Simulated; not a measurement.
A substitution in LaZn

Computed with an electronic-structure code (plane waves, PAW, 500 eV cutoff): r²SCAN, scalar-relativistic, spin polarisation where moments were expected, Gaussian smearing of 0.05 eV.

LaZn was relaxed to zero pressure in the CsCl-type structure.

The structure is cubic, space group Pm-3m (No. 221). Conventional cell: a = 3.754 Å, b = 3.754 Å, c = 3.754 Å, α = 90.00°, β = 90.00°, γ = 90.00°. La (site symmetry m-3m) is surrounded by 8 Zn at 3.25 Å. Zn (site symmetry m-3m) has 8 La at 3.25 Å as nearest neighbours. Neighbours are those within 15 % of a site's shortest distance, so a longer bond may be listed from one end only.

Results for LaZn: a (Å) 3.754, V (Å³/atom) 26.45, shortest unlike bond (Å) 3.25, gap (eV) metal, largest moment (μB) 0.00, moments none (spin off), B0 (GPa) 50, E_f (eV/atom) -0.32.

Problem. All La is replaced by Gd and the cell relaxed again in the same space group. What comes out?

Solution. GdZn: a (Å) 3.584, V (Å³/atom) 23.01, shortest unlike bond (Å) 3.10, gap (eV) metal, largest moment (μB) 7.30, moments parallel, B0 (GPa) 62, E_f (eV/atom) -0.35.

The volume changes by −13.0 %, or −4.5 % in mean length, and the shortest unlike bond by -0.15 Å. The bulk modulus goes from 49.7 to 61.8 GPa. From La to Gd the volume falls from 26.45 to 23.01 Å³/atom, 0.65 % in length per added proton. This is the lanthanide contraction: the added 4f electrons screen the growing nuclear charge poorly, so the outer shells shrink.

The magnetic order is the one that the runs kept or chose among a few; it needn't be the lowest. Without a U the 4f levels of Gd lie too near the Fermi level. Spin–orbit coupling is left out, which matters for the heaviest elements here. The PAW datasets are PBE ones. E_f is the formation energy from the elements run alike, at 0 K, without zero-point energy; it is good to about 0.01 eV/atom as a calculation, less where an element has an open f shell.

All runs used the PAW datasets of the set soft_2.

Time and hardware: 12 of the runs behind this (inputs of 2 atoms) needed 7.7 to 34 s of wall time each (median 18 s), on 2 threads of Arm Neoverse N1 or Arm Neoverse V2. Launch command: `dft run input.yaml --threads 2 --pin off --max-ram 2662MiB --backend cpu --events-out ev --progress --plain --runs-dir out`. The hosts were shared, so the times are rough. The program was a development build.
